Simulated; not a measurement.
Level of theory: DFT PBE, scalar-relativistic, plane waves, PAW. All cells share a 420 eV cutoff and Γ-centred k meshes spaced at most about 0.3 Å⁻¹ (about 0.25 or finer for metals, 2π included). No spin polarisation.

These are static total energies at zero pressure.

Two relaxed structures of Ga2SnO4:

A.

Space group R-3m:H (No. 166). a = 3.520 Å, b = 3.520 Å, c = 26.604 Å, α = 90.00°, β = 90.00°, γ = 120.00°
```json
{"atom": "Ga", "site": "6c", "symmetry": "3m", "x": "0.0000", "y": "0.0000", "z": "0.7880"}
{"atom": "Sn", "site": "3a", "symmetry": "-3m", "x": "0.0000", "y": "0.0000", "z": "0.0000"}
{"atom": "O", "site": "6c", "symmetry": "3m", "x": "0.3333", "y": "0.6667", "z": "0.8024"}
{"atom": "O", "site": "6c", "symmetry": "3m", "x": "0.0000", "y": "0.0000", "z": "0.7200"}
```

B.

Space group P1 (No. 1). a = 5.238 Å, b = 5.252 Å, c = 5.287 Å, α = 65.35°, β = 63.80°, γ = 65.64°
```csv
atom,site,symmetry,x,y,z
Ga,1a,1,0.6019,0.6184,0.8959
Ga,1a,1,0.3323,0.3742,0.6519
Sn,1a,1,0.9335,0.8380,0.1527
O,1a,1,0.6617,0.4247,0.6472
O,1a,1,0.3164,0.5107,0.2688
O,1a,1,0.9727,0.5984,0.8790
O,1a,1,0.3230,0.9878,0.8224
```

Problem. Which is lower in energy, and by how much?

Solution. B is lower, by 194 meV/atom. A has space group R-3m (No. 166), 13.6 Å³/atom and no gap on its mesh; B has space group P1 (No. 1), 16.3 Å³/atom and a gap of 2.74 eV. Counting O atoms around Ga and Sn (those within 1.25 times the shortest such distance or 1.15 times the sum of covalent radii; a plus sign parts nearer from farther groups; the shortest distance is added where it is long for a bond), A has Ga 1+4, Sn 6 from 2.5 Å and B has Ga 4, Sn 3. The lower one is the more open, so pressure narrows the difference. Both come from invented guesses.

Kohn–Sham gaps at this level usually fall short of measured ones. The zero gap of R-3m may come from the functional, which often closes small gaps. Cells relaxed within their symmetry can be saddle points.
